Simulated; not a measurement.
# ScAs (rocksalt structure)

The computed numbers are results of PBE with spin–orbit coupling (two-component spinors) in a plane-wave PAW code at 420 eV, Γ-centred 10×10×10 mesh, 0.05 eV Gaussian smearing. The datasets are the program's generated set soft_2.

```
Sc As
1.0
     0.00000    2.74174    2.74174
     2.74174    0.00000    2.74174
     2.74174    2.74174    0.00000
Sc As
1 1
Direct
  0.50000 0.50000 0.50000
  0.00000 0.00000 0.00000
```

The start was a prototype's sites filled with these elements; the Crystallography Open Database holds the compound in this structure.

The run above is the reference. The same cell was run again with other input settings; several of them aren't fit for production, so the rows show the settings' effect and aren't properties of the material.

```tsv
keys changed	outcome	ΔE (meV/atom)	P (GPa)	gap on the mesh (eV)	cell moment (μB)	largest force component (eV/Å)	SCF iterations	rough core-seconds	new warnings
none (reference)	converged	0.0	0.0	metal	0.00 (no moment typed)	0.000	–	–	–
scf.occupations.method: "gaussian" → "fermi_dirac"; scf.occupations.width: 0.05 → 0.001; scf.mixing.preconditioner: "none"; basis.ecutwfc: 420 → "800 eV"	converged	-0.7	0.0	metal	0.00 (no moment typed)	0.000	7	18	–
scf.mixing.algorithm: "broyden"; scf.mixing.beta: 0.05; hamiltonian.dispersion: "d4"	converged	–	-2.9	metal	0.00 (no moment typed)	0.000	16	23	–
hamiltonian.hubbard: {"sites": [{"species": "Sc", "l": "d", "u_eff": 6.0}], "double_counting": "fll"}; hamiltonian.xc: "pbe" → "rpbe"	converged	–	11.7	0.24	0.00 (no moment typed)	0.000	8	28	–
hamiltonian.dispersion: "d3bj"	converged	–	-3.6	metal	0.00 (no moment typed)	0.000	8	10	–
scf.initial_density.chi_scale: 0.3; basis.xc_grid: 4	converged	0.0	0.0	metal	0.00 (no moment typed)	0.000	10	14	–
basis.xc_grid: 4	converged	0.0	0.0	metal	0.00 (no moment typed)	0.000	8	11	–
```

ΔE is the energy with the smearing extrapolated to zero. It is left out where the change alters the Hamiltonian or the spin treatment. The varied runs start from atomic densities (corrected by the program's trained start where that serves), with the default search for lower states unless a row changes it.

(1) What happens with these changes: basis.ecutwfc: 420 → "500 eV"; scf.occupations.width: 0.05 → 0.005?

Answer:

(1) outcome converged, ΔE (meV/atom) -0.5, P (GPa) 0.0, gap on the mesh (eV) metal, cell moment (μB) 0.00 (no moment typed), largest force component (eV/Å) 0.000, SCF iterations 8, rough core-seconds 20.

The pair part of a dispersion correction pulls inward (a three-body part mostly pushes out), and in metals and ionic crystals with large ions it often overbinds.

2 further runs (cut off, refused for memory, with changed atoms or starts, or in doubt) are left out.

Hardware used for the timed runs behind this: 4 threads of Intel Xeon Platinum 8259CL (Skylake/Cascade Lake). The hosts were shared with other jobs. The program was a development build.
